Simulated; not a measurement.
Two states of GdB₂

```
CELL_PARAMETERS angstrom
2.80604 5.61209 2.80604
2.80604 0.00000 2.80604
-2.80604 0.00000 2.80604
ATOMIC_POSITIONS crystal
Gd 0.00000 0.00000 0.00000
Gd 0.50000 0.00000 0.50000
B 0.25000 0.25000 0.00000
B 0.75000 0.25000 0.50000
B 0.25000 0.75000 0.50000
B 0.75000 0.75000 0.00000
```

The numbers come from plane-wave PAW DFT: PBE, with U_eff = 6.87 eV on Gd f (all-electron-ortho-atomic projectors), 420 eV, 6×6×6 Γ-centred k points, methfessel-paxton occupations (width 0.0371 eV). Nothing was relaxed.

State A: Gd1 up, Gd2 up (collinear spin). State B: Gd1 down, Gd2 up (collinear spin).

Q: Which state is lower, and how do they differ?

A: State B is lower by 5.7 meV an atom at zero smearing. So small a gap isn't resolved on this mesh where a state is a metal.

```
state  free energy (meV/atom)  largest moment in a small sphere (μB)  net moment (μB/cell)  gap on mesh (eV)  pressure (GPa)  largest force (eV/Å)
    A                     5.7                                   6.89                 14.13             metal            13.7                  0.00
    B                     0.0                                   6.92                  0.00             metal            13.9                  0.00
```

Origin: a known structure type with other elements, at an estimated volume, so it need not be a known compound. Caveats: the k mesh is coarse if the cell is a metal; atoms or cell far from equilibrium.

Timing: of two timed runs behind this (inputs of 6 atoms), the shorter needed 4 min of wall time and the longer 4.6 min, on one thread (processor not recorded). The program was a development build.
